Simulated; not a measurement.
Computed with DFT PBE, scalar-relativistic, plane waves, PAW. Settings: cutoff 420 eV, Γ-centred meshes spaced at most about 0.3 Å⁻¹, and about 0.25 Å⁻¹ or finer for metals (2π included), Gaussian smearing. No spin polarisation.

Temperature and zero-point effects are left out.

**Question.** Order these relaxed structures of Ir2Ru3 by energy, lowest first, with the energy over the lowest of them.
A.

```cif
data_structure
_symmetry_space_group_name_H-M 'R-3m:H'
_symmetry_Int_Tables_number 166
_cell_length_a 2.7093
_cell_length_b 2.7093
_cell_length_c 33.2214
_cell_angle_alpha 90.000
_cell_angle_beta 90.000
_cell_angle_gamma 120.000
_cell_volume 211.19
loop_
_atom_site_label
_atom_site_type_symbol
_atom_site_symmetry_multiplicity
_atom_site_Wyckoff_symbol
_atom_site_fract_x
_atom_site_fract_y
_atom_site_fract_z
_atom_site_occupancy
Ru1 Ru 6 c 0.33333 0.66667 0.86569 1
Ru2 Ru 3 a 0.00000 0.00000 0.00000 1
Ir1 Ir 6 c 0.66667 0.33333 0.73325 1
```

B.

```cif
data_structure
_symmetry_space_group_name_H-M 'P-6m2'
_symmetry_Int_Tables_number 187
_cell_length_a 2.7338
_cell_length_b 2.7338
_cell_length_c 21.7429
_cell_angle_alpha 90.000
_cell_angle_beta 90.000
_cell_angle_gamma 120.000
_cell_volume 140.73
loop_
_atom_site_label
_atom_site_type_symbol
_atom_site_symmetry_multiplicity
_atom_site_Wyckoff_symbol
_atom_site_fract_x
_atom_site_fract_y
_atom_site_fract_z
_atom_site_occupancy
Ru1 Ru 2 g 0.00000 0.00000 0.59876 1
Ru2 Ru 1 a 0.00000 0.00000 0.00000 1
Ru3 Ru 2 h 0.33333 0.66667 0.69622 1
Ru4 Ru 1 d 0.33333 0.66667 0.50000 1
Ir1 Ir 2 g 0.00000 0.00000 0.79622 1
Ir2 Ir 2 h 0.33333 0.66667 0.90062 1
```

C.

```cif
data_structure
_symmetry_space_group_name_H-M 'R-3m:H'
_symmetry_Int_Tables_number 166
_cell_length_a 2.7102
_cell_length_b 2.7102
_cell_length_c 33.2292
_cell_angle_alpha 90.000
_cell_angle_beta 90.000
_cell_angle_gamma 120.000
_cell_volume 211.38
loop_
_atom_site_label
_atom_site_type_symbol
_atom_site_symmetry_multiplicity
_atom_site_Wyckoff_symbol
_atom_site_fract_x
_atom_site_fract_y
_atom_site_fract_z
_atom_site_occupancy
Ru1 Ru 6 c 0.66667 0.33333 0.23252 1
Ru2 Ru 3 b 0.33333 0.66667 0.16667 1
Ir1 Ir 6 c 0.00000 0.00000 0.29893 1
```

D.

```cif
data_structure
_symmetry_space_group_name_H-M 'P6_3/mmc'
_symmetry_Int_Tables_number 194
_cell_length_a 2.7356
_cell_length_b 2.7356
_cell_length_c 21.6918
_cell_angle_alpha 90.000
_cell_angle_beta 90.000
_cell_angle_gamma 120.000
_cell_volume 140.58
loop_
_atom_site_label
_atom_site_type_symbol
_atom_site_symmetry_multiplicity
_atom_site_Wyckoff_symbol
_atom_site_fract_x
_atom_site_fract_y
_atom_site_fract_z
_atom_site_occupancy
Ru1 Ru 4 f 0.33333 0.66667 0.04829 1
Ru2 Ru 2 c 0.33333 0.66667 0.25000 1
Ir1 Ir 4 f 0.33333 0.66667 0.64957 1
```

**Answer.** D (0 meV/atom), B (24 meV/atom), A (45 meV/atom), C (70 meV/atom). Forms: D P6_3/mmc; B P-6m2; A R-3m; C R-3m. Counting all near atoms (those within 1.25 times the shortest distance at each site): D has Ru 12, Ir 12; B has Ru 12, Ir 12; A has Ru 12, Ir 12; C has Ru 12, Ir 12. All come from invented guesses. Shaken at random and relaxed again, B came back. Shaken at random and relaxed again, D came back.

The k mesh leaves some 4 meV/atom of noise in the energy of each metallic cell. Spin–orbit coupling, which can matter for Ir, is left out. Cells without such a test can be saddle points. Some structure types and database cells were kept out of the candidates from the start, so a known form may be missing.
